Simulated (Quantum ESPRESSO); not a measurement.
# blue phosphorene, 1 layer, stepped through the field along the normal, part 2 of 4

Aim: how the results for blue phosphorene, 1 layer change with the field along the normal.

Quantum ESPRESSO 7.5; plane-wave DFT, PBE, GBRV ultrasoft pseudopotentials.

So far. Step 2 (Variable-cell relaxation of the reference):  The last row is no step: it is a fresh SCF in the final cell with a new plane-wave basis, +0 meV from the row before.

## Step 3: Ground state, 0 V/Å

The self-consistent run of this member.

Level of this step: plane-wave DFT, PBE, GBRV ultrasoft pseudopotentials (Quantum ESPRESSO 7.5).

m0.scf.in

```
&control
  prefix = 'm0.scf'
  outdir = './out'
  pseudo_dir = './pseudo'
  calculation = 'scf'
  tprnfor = .true.
  tefield = .true.
  dipfield = .true.
/
&system
  ibrav = 0
  nat = 2
  ntyp = 1
  ecutwfc = 40
  ecutrho = 200
  occupations = 'smearing'
  smearing = 'fd'
  degauss = 0.002
  edir = 3
  emaxpos = 0.97
  eopreg = 0.04
  eamp = 0.0
  nbnd = 11
/
&electrons
  conv_thr = 1e-09
  mixing_beta = 0.4
  electron_maxstep = 120
  mixing_mode = 'plain'
/
ATOMIC_SPECIES
  P   30.9738  p_pbe_v1.5.uspp.F.UPF
CELL_PARAMETERS angstrom
  3.25302999600000 0.00000000000000 0.00000000000000
  -1.62651499800000 2.81720661600000 0.00000000000000
  0.00000000000000 0.00000000000000 18.24000000000000
ATOMIC_POSITIONS crystal
  P   0.666666666700 0.333333333300 0.465873139800
  P   0.333333333300 0.666666666700 0.534126860200
K_POINTS automatic
  12 12 1 0 0 0
```

Run with:

```sh
OMP_NUM_THREADS=1 mpirun -n 4 pw.x -nk 4 -in m0.scf.in > m0.scf.out
```

Output:

```text
[banner, memory and clock lines left out]
Program PWSCF v.7.5 starts
[citation notice left out]

[...]
bravais-lattice index     =            0
     lattice parameter (alat)  =       6.1473  a.u.
     unit-cell volume          =    1128.0496 (a.u.)^3
     number of atoms/cell      =            2
     number of atomic types    =            1
     number of electrons       =        10.00
     number of Kohn-Sham states=           11
     kinetic-energy cutoff     =      40.0000  Ry
     charge density cutoff     =     200.0000  Ry
     scf convergence threshold =      1.0E-09
     mixing beta               =       0.4000
     number of iterations used =            8  plain     mixing
     Exchange-correlation=  SLA  PW   PBX  PBC
                           (   1   4   3   4   0   0   0)

[...]
PseudoPot. # 1 for P  read from file:
     ./pseudo/p_pbe_v1.5.uspp.F.UPF
     Pseudo is Ultrasoft + core correction, Zval =  5.0
     Generated by new atomic code, or converted to UPF format
     Using radial grid of  903 points,  6 beta functions with:
                l(1) =   0
                l(2) =   0
                l(3) =   1
                l(4) =   1
                l(5) =   2
                l(6) =   2
     Q(r) pseudized with  8 coefficients,  rinner =    1.300   1.300   1.300
                                                       1.300   1.300

     atomic species   valence    mass     pseudopotential
     P                 5.00    30.97380     P ( 1.00)

     No symmetry found

[...]
number of k points=    74  Fermi-Dirac smearing, width (Ry)=  0.0020
[...]
Dense  grid:    53765 G-vectors     FFT dimensions: (  27,  27, 160)

     Smooth grid:    38635 G-vectors     FFT dimensions: (  25,  25, 144)

     Initial potential from superposition of free atoms

     starting charge       9.9997, renormalised to      10.0000

     negative rho (up, down):  7.064E-05 0.000E+00

     Adding external electric field

     Computed dipole along edir(3) :
        Dipole               -0.0000 Ry au,         -0.0000 Debye
        Dipole field         -0.0000 Ry au,

        Potential amp.        0.0000 Ry
        Total length         33.0899 bohr

     Starting wfcs are    8 randomized atomic wfcs +    3 random wfcs

     per-process dynamical memory:    43.4 Mb

     Self-consistent Calculation

     iteration #  1     ecut=    40.00 Ry     beta= 0.40
     Davidson diagonalization with overlap
     ethr =  1.00E-02,  avg # of iterations =  8.1

     Threshold (ethr) on eigenvalues was too large:
     Diagonalizing with lowered threshold

     Davidson diagonalization with overlap
     ethr =  3.24E-04,  avg # of iterations =  4.5

     negative rho (up, down):  1.103E-04 0.000E+00

     Adding external electric field

     Computed dipole along edir(3) :
        Dipole               -0.0000 Ry au,         -0.0000 Debye
        Dipole field         -0.0000 Ry au,

        Potential amp.        0.0000 Ry
        Total length         33.0899 bohr

     total energy              =     -31.03264865 Ry
     estimated scf accuracy    <       0.03204219 Ry

     iteration #  2     ecut=    40.00 Ry     beta= 0.40
[...]
negative rho (up, down):  1.406E-04 0.000E+00

[...]
Dipole                0.0001 Ry au,          0.0003 Debye
[...]
total energy              =     -31.03153083 Ry
     estimated scf accuracy    <       0.00878189 Ry

     iteration #  3     ecut=    40.00 Ry     beta= 0.40
[...]
negative rho (up, down):  1.507E-04 0.000E+00

[...]
Dipole               -0.0003 Ry au,         -0.0008 Debye
[...]
total energy              =     -31.03193881 Ry
     estimated scf accuracy    <       0.00027913 Ry

     iteration #  4     ecut=    40.00 Ry     beta= 0.40
[...]
negative rho (up, down):  1.586E-04 0.000E+00

[...]
Dipole                0.0010 Ry au,          0.0026 Debye
[...]
total energy              =     -31.03208457 Ry
     estimated scf accuracy    <       0.00001191 Ry

     iteration #  5     ecut=    40.00 Ry     beta= 0.40
[...]
negative rho (up, down):  1.635E-04 0.000E+00

[...]
Dipole               -0.0009 Ry au,         -0.0022 Debye
[...]
total energy              =     -31.03210145 Ry
     estimated scf accuracy    <       0.00000540 Ry

     iteration #  6     ecut=    40.00 Ry     beta= 0.40
[...]
negative rho (up, down):  1.666E-04 0.000E+00

[...]
Dipole                0.0000 Ry au,          0.0000 Debye
[...]
total energy              =     -31.03210235 Ry
     estimated scf accuracy    <       0.00000293 Ry

     iteration #  7     ecut=    40.00 Ry     beta= 0.40
[...]
negative rho (up, down):  1.687E-04 0.000E+00

[...]
Dipole                0.0000 Ry au,          0.0001 Debye
[...]
total energy              =     -31.03210280 Ry
     estimated scf accuracy    <       0.00000005 Ry

     iteration #  8     ecut=    40.00 Ry     beta= 0.40
[...]
negative rho (up, down):  1.699E-04 0.000E+00

[...]
Dipole               -0.0000 Ry au,         -0.0000 Debye
[...]
total energy              =     -31.03210306 Ry
     estimated scf accuracy    <          9.3E-09 Ry

     iteration #  9     ecut=    40.00 Ry     beta= 0.40
[...]
negative rho (up, down):  1.717E-04 0.000E+00

[...]
Dipole               -0.0000 Ry au,         -0.0001 Debye
[...]
End of self-consistent calculation

          k = 0.0000 0.0000 0.0000 (  4845 PWs)   bands (ev):

   -17.5847  -9.8198  -3.8206  -3.3812  -3.3812   0.6538   0.6538   0.6599
     1.9866   2.4126   3.3142

          k = 0.0000 0.0962 0.0000 (  4821 PWs)   bands (ev):

   -17.4705  -9.7398  -4.2813  -3.7515  -3.6382   0.3459   0.9801   1.5014
     2.1398   2.5344   3.4175

[...]
the Fermi energy is    -2.1593 ev

!    total energy              =     -31.03210305 Ry
     estimated scf accuracy    <          7.2E-10 Ry
     smearing contrib. (-TS)   =      -0.00000000 Ry
     internal energy E=F+TS    =     -31.03210305 Ry

     The total energy is F=E-TS. E is the sum of the following terms:
     one-electron contribution =    -148.64817401 Ry
     hartree contribution      =      75.76331538 Ry
     xc contribution           =     -11.78338447 Ry
     ewald contribution        =      53.63614005 Ry
     electric field correction =       0.00000000 Ry

     convergence has been achieved in   9 iterations

     negative rho (up, down):  1.717E-04 0.000E+00

     Forces acting on atoms (cartesian axes, Ry/au):

     atom    1 type  1   force =    -0.00000014   -0.00000014   -0.00135569
     atom    2 type  1   force =     0.00000014    0.00000014    0.00135569

     Total force =     0.001917     Total SCF correction =     0.000033

[...]
```

It took 19 s on 4 MPI ranks of Arm Neoverse V1, shared host; peak memory 0.35 GiB.

Numbers from this step:

```
free energy                          : -422.2133 eV
Fermi energy                         : -2.159 eV
dipole along the normal              : -2.08e-5 e·Å
valence top, on the run's zero       : -3.370 eV
conduction bottom, on the run's zero : -1.383 eV
gap by band count                    : 1.987 eV
```

## Step 4: Electrostatic potential, 0 V/Å

plot_num = 11 writes the bare and Hartree potential, from which vacuum levels or, in a crystal, the mean potential are read.

m0.pot.in

```
&inputpp
  prefix = 'm0.scf'
  outdir = './out'
  filplot = 'm0.pot.dat'
  plot_num = 11
/
```

Run with:

```sh
OMP_NUM_THREADS=1 mpirun -n 4 pp.x -in m0.pot.in > m0.pot.out
```

Output:

```text
[banner, memory and clock lines left out]
Program POST-PROC v.7.5 starts

          URL

     ./out/m0.scf.save/

     IMPORTANT: XC functional enforced from input :
     Exchange-correlation= PBE
                           (   1   4   3   4   0   0   0)
     Any further DFT definition will be discarded
     Please, verify this is what you really want

     negative rho (up, down):  1.717E-04 0.000E+00

     Adding external electric field

     Computed dipole along edir(3) :
        Dipole               -0.0000 Ry au,         -0.0001 Debye
        Dipole field         -0.0000 Ry au,

        Potential amp.        0.0000 Ry
        Total length         33.0899 bohr

     Calling punch_plot, plot_num =  11

     Adding external electric field

     Computed dipole along edir(3) :
        Dipole               -0.0000 Ry au,         -0.0001 Debye
        Dipole field         -0.0000 Ry au,

        Potential amp.        0.0000 Ry
        Total length         33.0899 bohr

     Writing data to file  m0.pot.dat
     Message from routine chdens:
     namelist plot not found or invalid, exiting
```

It took 0.8 s on 4 MPI ranks; peak memory 0.09 GiB; 2.9 s of CPU time.

This step gave:

```
slope of the potential above                                          : 4.80e-5 eV/Å
upper vacuum line continued to the top atoms, over the valence top    : 6.188 eV
slope of the potential below                                          : -3.90e-5 eV/Å
lower vacuum line continued to the bottom atoms, over the valence top : 6.188 eV
vacuum level at the upper face over the valence top of the mesh       : 6.189 eV
vacuum level at the lower face over the valence top of the mesh       : 6.188 eV
```

Electrostatic potential energy of an electron, with the sawtooth; zero at the highest filled level of the SCF mesh. Potential energy, planar mean against z:

```csv
z (Å),"potential energy, planar mean (eV)"
0,6.19
1,6.19
2,6.19
3,6.19
4,6.19
5,6.19
6,6.15
7,5.50
8,-4.54
9,-9.06
10,-10.0
11,4.82
12,6.11
13,6.18
14,6.19
15,6.19
16,6.19
17,6.19
18,6.19
```

(Part 2 of 4 ends here.)

[Logs are printed without paths, hosts, clocks, repeated set-up lines and the standing remarks that a program may print on its own settings, such as how far it seeks lower states.]

[Hosts, paths, dates, database ids (printed as entryN), source tags and the programs' standing remarks are cut or masked in the printed files.]

[Maps of the electrostatic potential energy from the unnamed code leave out the sawtooth potential of an applied field or a dipole correction, so their vacuum need not be flat; planar profiles and work functions include it.]
